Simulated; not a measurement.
Method: DFT PBE, scalar-relativistic, plane waves, PAW. Settings: cutoff 420 eV, Γ-centred meshes spaced at most about 0.3 Å⁻¹, and about 0.25 Å⁻¹ or finer for metals (2π included), Gaussian smearing. Spin is collinear in cells that carry moments; the others ran without spin or lost their moments.

Each guess is relaxed in cell and atoms at zero pressure, on a coarse mesh first where it starts far from rest and then on a converged one. The steps can't lower the symmetry of the start, but it can rise. Energies are static (0 K, no zero-point motion).

Two unrelaxed guesses for NbIn2Se3:

A.

```xyz
6
Lattice="6.3002 0.0000 0.0000 -3.1501 5.4561 0.0000 0.0000 0.0000 4.2661" Properties=species:S:1:pos:R:3 pbc="T T T"
Nb    0.0000    0.0000    0.0000
In    0.0000    3.6374    0.0000
In    3.1501    1.8187    0.0000
Se    3.1501    0.0000    2.1331
Se   -1.5750    2.7281    2.1331
Se    1.5750    2.7281    2.1331
```

B.

```xyz
6
Lattice="4.9082 0.0000 0.0000 -2.4541 4.2506 0.0000 0.0000 0.0000 8.7494" Properties=species:S:1:pos:R:3 pbc="T T T"
Nb    0.0000    0.0000    4.3747
In    0.0000    2.8337    0.8191
In    2.4541    1.4168    7.9303
Se    0.0000    2.8337    6.5998
Se    2.4541    1.4168    2.1496
Se    0.0000    0.0000    0.0000
```

Problem. Where do they end, and which end is lower?

Solution. B ends lower, by 1.07 eV/atom. A: P6/mmm at 24.4 Å³/atom → P6/mmm at 28.2 Å³/atom; B: P-3m1 at 30.4 Å³/atom → P-3m1 at 26.5 Å³/atom. Counting Se atoms around In and Nb (those within 1.25 times the shortest such distance or 1.15 times the sum of covalent radii, 1.27 where that leaves under three; the shortest distance is added where it exceeds 1.18 times the sum of covalent radii), the end of A has Nb 12 from 4.1 Å, In 6 and the end of B has Nb 6, In 3. End of A. Conventional cell: a = 7.292 Å, c = 3.676 Å. Around In lie 6 Se at 2.79 Å, 2 In at 3.68 Å, 3 In at 4.21 Å and 3 Nb at 4.21 Å; around Nb lie 2 Nb at 3.68 Å, 12 Se at 4.08 Å and 6 In at 4.21 Å; around Se lie 4 In at 2.79 Å, 6 Se at 3.65–3.68 Å and 4 Nb at 4.08 Å. End of B. Conventional cell: a = 3.649 Å, c = 13.802 Å. Nb has 6 Se at 2.65 Å; around In lie 3 Se at 2.89 Å; around Se on a site of symmetry 3m lie 3 Nb at 2.65 Å; 1 more site not described.

Cells without such a test can be saddle points. Shaken at random and relaxed again, the end of B came back. Neither end is the lowest form computed: that has space group Pmn2_1 (No. 31) and lies 94 meV/atom below the better end. No dispersion correction is applied, so the spacing and binding between layers, chains or molecules are poorly described (P-3m1), and this can change margins and order among such cells. In P-3m1 an odd number of electrons in the primitive cell allows no gap without spin; a larger cell or a magnetic state could open one. A magnetic state wasn't ruled out in cells without spin, among them P-3m1. The magnetic state reached may not be the lowest. Some structure types and database cells were kept out of the candidates from the start, so a known form may be missing.
